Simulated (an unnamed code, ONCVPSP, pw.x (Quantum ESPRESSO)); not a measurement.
# From atom to crystal: ONCV potential for niobium (Nb)

niobium (Nb), optimised norm-conserving Vanderbilt (ONCV), made with ONCVPSP 4.0.1.1 (patched build) (PBEsol, scalar-relativistic). Core [Ar] 3d10 4s2, reference 4p6 4d4 5s0.5 (charge +0.5). Waves: 5s: rc 2.75 bohr, ncon 3, nbas 7, qcut 2.1 1/bohr, 2 projectors, debl 3 Ha; 4p: rc 1.65 bohr, ncon 4, nbas 7, qcut 8.8 1/bohr, 1 projector; 4d: rc 1.65 bohr, ncon 4, nbas 9, qcut 10.2 1/bohr, local; f scattering state at 0.14 Ha: rc 2.35 bohr, ncon 3, nbas 6, qcut 4.2 1/bohr, 2 projectors, debl 3 Ha. Local part: the d channel. Core correction: polynomial model core, fcfact 0.3.

Crystal test: bcc Nb in pw.x 7.5, no spin, 14³ k-points, Fermi–Dirac smearing 0.01 Ry, cutoffs 70/280 Ry. The reference is all-electron LAPW (unnamed code) with the same functional, mesh and smearing; V0 and B0 come from Birch–Murnaghan fits to the pressures at five volumes. Errors are pseudo minus all-electron; Δ is the rms difference of the E(V) curves that follow from these fits, minima aligned, over ±6 % about the mean V0. Mesh and smearing are coarse, so the numbers serve the comparison and aren't converged zero-temperature values; the lattice is a test structure that the element need not adopt.

| V (Å³/atom) | P all-electron (GPa) | P pseudo (GPa) |
| --- | --- | --- |
| 16.688 | 10.05 | 9.14 |
| 17.127 | 4.74 | 3.91 |
| 17.566 | -0.00 | -0.75 |
| 18.005 | -4.24 | -4.91 |
| 18.444 | -8.02 | -8.62 |

All-electron: a0 = 3.275 Å (V0 = 17.57 Å³/atom), B0 = 179.2 GPa.

Pseudopotential: mean pressure error (GPa): -0.75; a0 (Å): 3.271; a0 error (%): -0.14; B0 error (%): -0.3; Δ (meV/atom): 2.9. Note: ghosts flagged at negative energy: s at -5.1 eV; no localised positive-energy state flagged. A true bound ghost makes a file unfit for plane-wave use. Atomic configuration tests: 3 of 4 tests not solved or not reliable.

At the middle volume, how do free energy and pressure move when the wave cutoff is lowered (ecutrho kept at four times it)?

| cutoff (Ry) | shift of F (meV/atom) | shift of P (GPa) |
| --- | --- | --- |
| 32 | +1179.2 | -24.21 |
| 42 | +315.6 | -12.44 |
| 56 | +21.9 | -1.66 |

The run at the middle volume (104 k-points, 9 iterations) took about 16 s on one core of a shared host (Intel(R) Xeon(R) Platinum 8488C, 96 threads, 744 GiB, load 31).
